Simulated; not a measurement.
All numbers below come from DFT PBE, scalar-relativistic, plane waves, PAW, and for the lanthanide a 4f-in-core norm-conserving potential. All cells share a 690 eV cutoff and Γ-centred k meshes spaced about 0.3 Å⁻¹ or finer (0.25 for metals, 2π included). No spin polarisation.

Relaxed structures of Ho3N, with energies over the first row. Coordination counts Ho atoms around N (those within 1.25 times the shortest such distance or 1.15 times the sum of covalent radii; a plus sign parts nearer from farther groups).

```
#      form                sites  V (Å³/atom)  coordination  ΔE (meV/atom)
1  P6_3/mcm          Ho 6g; N 2b         24.1           N 6              0
2      P3m1  Ho 1c, 1a, 1b; N 1a         25.8           N 4             44
3     P-62m  Ho 2d, 3f, 1b; N 2c         25.0         N 3+2            116
```

A further structure, relaxed alike:

```cif
data_structure
_symmetry_space_group_name_H-M 'P 1'
_symmetry_Int_Tables_number 1
_cell_length_a 7.5076
_cell_length_b 7.5076
_cell_length_c 7.5076
_cell_angle_alpha 152.701
_cell_angle_beta 152.701
_cell_angle_gamma 38.990
_cell_volume 88.85
loop_
_atom_site_label
_atom_site_type_symbol
_atom_site_fract_x
_atom_site_fract_y
_atom_site_fract_z
_atom_site_occupancy
Ho1 Ho 0.66355 0.66355 0.00000 1
Ho2 Ho 0.33645 0.33645 0.00000 1
Ho3 Ho 0.00000 0.00000 0.00000 1
N1 N 0.50000 0.50000 0.00000 1
```

Q: Where does it fall in the ranking, and at what energy?

A: It is the lowest, 29 meV/atom below row 1, with space group I4/mmm (No. 139) and 22.2 Å³/atom. Counting Ho atoms around N, this cell and row 1 both have N 6. Ho on a site of symmetry 4mm has 1 N at 2.31 Å and 12 Ho at 3.41–3.54 Å; Ho on a site of symmetry 4/mmm has 4 N at 2.51 Å and 12 Ho at 3.41–3.54 Å; N is surrounded by 2 Ho at 2.31 Å and 4 Ho at 2.51 Å.

For metals, differences of a few meV/atom aren't resolved. With atoms moved at random, the further cell came back. Row 1, row 2 and row 3 had no clear such test and can be saddle points. Some types were kept out of the candidates beforehand, so the set may lack a known form.

The lanthanide is trivalent by construction, without f bands, f moments or other valences.

Wall-clock times, where recorded: PBE cell relaxation (4 runs, 4 to 8 atoms), 1.9 to 5.1 min each on one thread; PBE phonon run, 13 min on 3 threads. They ran on Intel Xeon at 2.7 GHz. Launch command of the longest: `dft run input.yaml --threads 3 --pin off --max-ram 8448MiB --backend cpu --events-out ev --progress --plain --runs-dir out`. This isn't a like-for-like benchmark. The hosts were shared, so the times are rough. The program was a development build.
